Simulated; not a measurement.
SrO (CsCl type), relaxed with r2SCAN, was run under altered settings. All numbers are computed, without spin polarisation but where a row says otherwise.

```yaml
crystal:
  lattice:
    - [3.10287, 0.00000, 0.00000]
    - [0.00000, 3.10287, 0.00000]
    - [0.00000, 0.00000, 3.10287]
  atoms:
    - { symbol: Sr, position: [0.00000, 0.00000, 0.00000] }
    - { symbol: O, position: [0.50000, 0.50000, 0.50000] }
```

The base run's other keys:
```yaml
kpoints:
  mp_grid: { grid: [4, 4, 4] }
hamiltonian:
  xc: hse06
scf:
  occupations: { method: fixed }
  n_extra_bands: 4
```

It takes 13 iterations with 587 plane waves at 420 eV and 10 k points, and leaves a mean stress of -0.26 GPa. The gap over this mesh is 4.322 eV.

Outcomes, with energy and stress as changes against the base:
```csv
setting,outcome,ΔF (meV/atom),Δ mean stress (GPa),gap on the mesh (eV),iterations
scf.exx.ecutfock_ratio: 1,converged,+16.6,0.0,4.321,13
hamiltonian.xc: lc_wpbe,converged,–,-0.6,9.882,16
hamiltonian.xc: cam_b3lyp,converged,–,+1.0,7.563,12
"PBE hybrid, exx coeff 0.4, omega 0.5 1/Å",converged,–,-1.1,4.193,13
basis.ecutwfc: 120,"converged, warned",+19685,-7.2,3.813,15
```
A dash marks a value that wasn't obtained or can't be compared. Stress is positive in compression.

- hamiltonian.xc: lc_wpbe. The mean stress moves by -0.6 GPa and the gap on the mesh by +5.561 eV (to 9.882). It's another functional on the same cell, so totals aren't comparable.
- hamiltonian.xc: cam_b3lyp. The mean stress moves by +1.0 GPa and the gap on the mesh by +3.241 eV (to 7.563). It's another functional on the same cell, so totals aren't comparable.
- PBE hybrid, exx coeff 0.4, omega 0.5 1/Å. That is 40 % exact exchange, screened with ω = 0.5 1/Å, against HSE06's 25 % screened at 0.208 1/Å. The mean stress moves by -1.1 GPa and the gap on the mesh by -0.128 eV (to 4.193). Totals of different functionals aren't comparable.
- basis.ecutwfc: 120. 81 plane waves in place of 587. The free energy moves by +19685 meV an atom, the mean stress by -7.2 GPa and the gap on the mesh by -0.509 eV (to 3.813). The basis is too small: these are errors of the cutoff. Warned: cutoff below recommended, metallic iterate.

The program warns that its thresholds are loose for a hybrid's stress.

The meshes of the hybrids are coarse, so their gaps aren't converged to the digits shown.

Run times: 6 timed runs behind this (inputs of 2 atoms) took 1.1 to 3.4 s of wall time each (median 2.4 s), on 4 threads (processor not recorded). For example: HSE06 single point, 2.3 s. Launch command: `dft run input.yaml --threads 4 --pin off --max-ram 3686MiB --backend cpu --events-out ev --progress --plain --runs-dir out`. The program was a development build.
